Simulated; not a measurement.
# Two states of ScSnRu2

```yaml
crystal:
  lattice:
    - [4.46913, 0.00000, 0.00000]
    - [2.11361, 3.96674, 0.00000]
    - [0.00000, 0.00000, 19.61459]
  atoms:
    - { symbol: Ru, position: [0.12480, 0.11928, 0.47792] }
    - { symbol: Ru, position: [0.49396, 0.44546, 0.56665] }
    - { symbol: Sc, position: [0.44921, 0.43639, 0.43335] }
    - { symbol: Sn, position: [0.79228, 0.81320, 0.52754] }
```

The numbers come from plane-wave PAW DFT: r2SCAN, dipole correction along c, 500 eV, 5×5×1 (shifted by 0.5, 0.5, 0 steps) k points, fermi-dirac occupations (width 0.1 eV). Nothing was relaxed.

State A: Ru1 down, Ru2 down (collinear spin). State B: no moments (no spin polarisation).

Which state is lower, and how do they differ?

State A is lower by 62.3 meV an atom at zero smearing; in free energy at this smearing B lies +51.2 meV an atom from A.

```tsv
state	free energy (meV/atom)	largest moment in a small sphere (μB)	net moment (μB/cell)	gap on mesh (eV)	pressure (GPa)	largest force (eV/Å)
A	0.0	1.35	2.01	metal	-2.0	1.88
B	51.2	0.00	0.00	metal	-2.5	2.17
```

Origin: a slab in vacuum, so it need not be a known compound. Caveats: the exchange-correlation potential is rough where the density is thin; the k mesh is coarse if the cell is a metal; atoms or cell far from equilibrium; stress is the mean over slab and vacuum.

Run times: of two timed runs behind this (inputs of 4 atoms), the shorter took 67 s of wall time and the longer 4 min, on one thread (processor not recorded). The program was a development build.
